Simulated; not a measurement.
Method: DFT PBE, scalar-relativistic, plane waves, PAW. Cutoff 420 eV, Γ-centred meshes of about 0.25 Å⁻¹ or finer for metals and 0.3 Å⁻¹ for insulators (2π included), Gaussian smearing. No spin polarisation.

Relaxed structures of AlRu₅, with energies over the first row. Coordination counts all near atoms (those within 1.25 times the shortest distance at each site).

| # | form | sites | V (Å³/atom) | coordination | ΔE (meV/atom) |
| --- | --- | --- | --- | --- | --- |
| 1 | P4/mmm | Al 1a; Ru 2h, 2g, 1d | 13.8 | Al 12, Ru 12 | 0 |
| 2 | P-62m | Al 1a; Ru 3g, 2c | 13.9 | Al 12, Ru 12 | 27 |

A further structure, relaxed alike:

```yaml
crystal:
  lattice:
    - [2.75032, 0.00000, 0.00000]
    - [-1.37516, 2.38184, 0.00000]
    - [0.00000, 0.00000, 12.67317]
  atoms:
    - { symbol: Al, position: [0.00000, 0.00000, 0.00000] }
    - { symbol: Ru, position: [0.33333, 0.66667, 0.16501] }
    - { symbol: Ru, position: [0.00000, 0.00000, 0.33226] }
    - { symbol: Ru, position: [0.33333, 0.66667, 0.50000] }
    - { symbol: Ru, position: [0.33333, 0.66667, 0.83499] }
    - { symbol: Ru, position: [0.00000, 0.00000, 0.66774] }
```

Question: Place it among the others.

Answer: It is the lowest, 39 meV/atom below row 1, with space group P-6m2 (No. 187) and 13.8 Å³/atom. Counting all near atoms, this cell and row 1 both have Al 12, Ru 12. Al is surrounded by 6 Ru at 2.63 Å and 6 Al at 2.75 Å; Ru on a site of symmetry 3m has 3 Al at 2.63 Å and 9 Ru at 2.65–2.75 Å; around Ru on a second site of symmetry 3m lie 12 Ru at 2.65–2.75 Å; Ru on a site of symmetry -6m2 is surrounded by 12 Ru at 2.65–2.75 Å.

The k mesh leaves some 4 meV/atom of noise in the energy of each metallic cell. Trial moments fell under 0.15 μB along the way in P-6m2, P4/mmm and P-62m; another start might hold them. With atoms moved at random, row 1 and the further cell came back. Row 2 had no clear such test and can be a saddle point. Some structure types and database cells were kept out of the candidates from the start, so a known form may be missing.

Wall times, where recorded: PBE single point (3 runs, 6 atoms), 9.2 to 16 s each on one thread; PBE cell relaxation (3 runs, 6 atoms), 35 to 67 s each on one thread; PBE phonon run, 8.1 min on 3 threads. They ran on Intel Xeon 6975P-C (Granite Rapids). Launch command of the longest: `dft run input.yaml --threads 3 --pin off --max-ram 7680MiB --backend cpu --events-out ev --progress --plain --runs-dir out`. The times give a sense of scale, and aren't a controlled comparison. The hosts were shared with other jobs. The program was a development build.
